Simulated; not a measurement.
An ordered 6-atom cell of AlB2Sb3 on the zincblende lattice (Imm2): a relaxation of cell and atoms (PBE). It starts from a guessed cell.

The input:
```yaml
crystal:
  lattice:
    - [-1.9102209676, 5.7306629029, 2.7014603996]
    - [1.9102209676, -5.7306629029, 2.7014603996]
    - [1.9102209676, 5.7306629029, -2.7014603996]
  atoms:
    - { symbol: B, position: [0.6666666667, 1.0, 0.6666666667] }
    - { symbol: Sb, position: [0.4166666667, 0.25, 0.1666666667] }
    - { symbol: B, position: [0.3333333333, 0.0, 0.3333333333] }
    - { symbol: Sb, position: [0.0833333333, 0.25, 0.8333333333] }
    - { symbol: Al, position: [0.0, 0.0, 0.0] }
    - { symbol: Sb, position: [0.75, 0.25, 0.5] }
kpoints:
  mp_grid: { grid: [8, 8, 8] }
hamiltonian:
  xc: pbe
scf:
  occupations: { method: fermi_dirac, width: 0.02 }
relax:
  f_tol: 0.005
  cell: {}
output:
  write_density: true
  write_potential: true
  elf: true
  volumetric_format: npy
```

Command: `dft run input.yaml --threads 4 --pin off --max-ram 6451MiB --backend cpu --events-out ev --progress --plain --runs-dir out`.

Question: It ran on 4 threads of Intel(R) Xeon(R) Processor @ 2.50GHz (Skylake/Cascade Lake), on a shared host, load about 0.9 per core. About how long did it take, and how much host memory at the peak?

Answer: About 110 s, with a peak of 0.69 GiB.

The output, standing remarks left out:
```
Functional definition: PBE
Crystal: 6 atoms, lattice volume = 118.290 Å³
Basis set: ecut = 420 eV, 2301 PW (Γ), FFT grids on a1+a2, a2, a2+a3
Bands: 33, of which v1, the nominal top of the filled ones, is band 27 counted from 1 (26 counted from 0)
Symmetry: 4 space group operations
Space group: Imm2 (ITA 44)
k-points: 95 of 512 (time reversal used)
SCF 1 converged in 7 iterations: F = -20298.989012 eV  dr2 = 1.96e-8
relax step 1: F+E_penalty+E_count = -20298.98901168 eV  max|allowed force component| = 4.647e0 eV/Å  Δτ_max = 0.0000 Å  P = +14.026 GPa  Ω = 118.290 Å³
SCF 2 converged in 7 iterations: F = -20300.738950 eV  dr2 = 4.19e-8
relax step 2: F+E_penalty+E_count = -20300.73894976 eV  max|allowed force component| = 1.135e0 eV/Å  Δτ_max = 0.1986 Å  P = +4.563 GPa  Ω = 125.068 Å³
SCF 3 converged in 6 iterations: F = -20300.909198 eV  dr2 = 2.96e-7
relax step 3: F+E_penalty+E_count = -20300.90919822 eV  max|allowed force component| = 3.568e-1 eV/Å  Δτ_max = 0.0785 Å  P = +0.650 GPa  Ω = 129.956 Å³
SCF 4 converged in 5 iterations: F = -20300.946988 eV  dr2 = 3.65e-7
relax step 4: F+E_penalty+E_count = -20300.94698777 eV  max|allowed force component| = 1.054e-1 eV/Å  Δτ_max = 0.0259 Å  P = -0.024 GPa  Ω = 131.221 Å³
SCF 5 converged in 5 iterations: F = -20300.948108 eV  dr2 = 5.96e-8
relax step 5: F+E_penalty+E_count = -20300.94810810 eV  max|allowed force component| = 8.240e-2 eV/Å  Δτ_max = 0.0119 Å  P = -0.030 GPa  Ω = 131.207 Å³
SCF 6 converged in 4 iterations: F = -20300.948992 eV  dr2 = 9.85e-8
relax step 6: F+E_penalty+E_count = -20300.94899195 eV  max|allowed force component| = 2.578e-3 eV/Å  Δτ_max = 0.0040 Å  P = -0.007 GPa  Ω = 131.154 Å³
SCF 7 converged in 6 iterations: F = -20300.956217 eV  dr2 = 2.37e-11
relax step 7: F+E_penalty+E_count = -20300.95621718 eV  max|allowed force component| = 2.363e-3 eV/Å  Δτ_max = 0.0000 Å  P = +0.030 GPa  Ω = 131.154 Å³  (SCF on a basis re-selected at this cell)
SCF converged after 6 iterations
Free energy (F): -20300.956217 eV
Fermi energy:    9.219197 eV
--- Forces (eV/Å), atoms counted from 1 ---
  atom   1  B       0.00000      0.00120      0.00166
  atom   2  Sb      0.00000      0.00212    -0.00225
  atom   3  B       0.00000    -0.00120      0.00166
  atom   4  Sb      0.00000    -0.00212    -0.00225
  atom   5  Al      0.00000      0.00000    -0.00120
  atom   6  Sb      0.00000      0.00000      0.00236
--- Stress (GPa, compression-positive) ---
        0.032101       0.000000       0.000000
        0.000000       0.020874       0.000000
        0.000000       0.000000       0.037200
  P = ⅓ Tr σ = 0.0301 GPa (0.301 kbar)
--- Relaxed structure (6 steps of the walk, 6 accepted, 1 SCFs on fresh bases) ---
  F+E_penalty+E_count = -20300.95621718 eV   max|allowed force component| = 2.363e-3 eV/Å
  cell:  # Å, volume = 131.1538 Å³
    - [-1.955756, 5.931472, 2.826465]
    - [1.955756, -5.931472, 2.826465]
    - [1.955756, 5.931472, -2.826465]
  atoms:
    - { symbol: B, position: [0.673360, 1.001797, 0.671563] }
    - { symbol: Sb, position: [0.458226, 0.274182, 0.184044] }
    - { symbol: B, position: [0.330234, 0.001797, 0.328437] }
    - { symbol: Sb, position: [0.090138, 0.274182, 0.815956] }
    - { symbol: Al, position: [0.001832, 0.001832, 0.000000] }
    - { symbol: Sb, position: [0.696210, 0.196210, 0.500000] }
```

Planar averages along the third cell vector, from rho_z.tsv and v_z.tsv (valence density with its augmentation; electrostatic potential energy of an electron, of which only differences have a meaning):
```tsv
z (Å)	ρ (e/Å³)	v_es (eV)
0.00	0.237	5.04
0.51	0.319	5.17
0.76	0.412	5.23
1.27	0.544	5.04
1.78	0.438	4.35
2.29	0.321	3.93
2.54	0.336	4.18
3.05	0.486	5.34
3.55	0.548	5.79
4.06	0.400	4.71
4.32	0.336	4.18
4.82	0.360	4.01
5.33	0.515	4.74
5.84	0.502	5.19
6.09	0.412	5.23
6.60	0.258	5.08
```

The walk took 6 steps, besides SCFs solved again on a fresh basis, and changed the volume by +10.9 %. The last SCF, on a fresh basis, lies 328 meV an atom below the first. At the end: the symmetry is Imm2 (No. 44, orthorhombic); conventional cell a = 3.912 Å, b = 11.863 Å, c = 5.653 Å, 21.86 Å³ an atom. B has 4 Sb at 2.30–2.35 Å; Sb has 3 B at 2.30–2.35 Å and 1 Al at 2.67 Å; Al has 4 Sb at 2.61–2.67 Å; Sb has 2 B at 2.31 Å and 2 Al at 2.61 Å.

Note: simulated data, non-magnetic, for a generated structure that need not be the stable one.
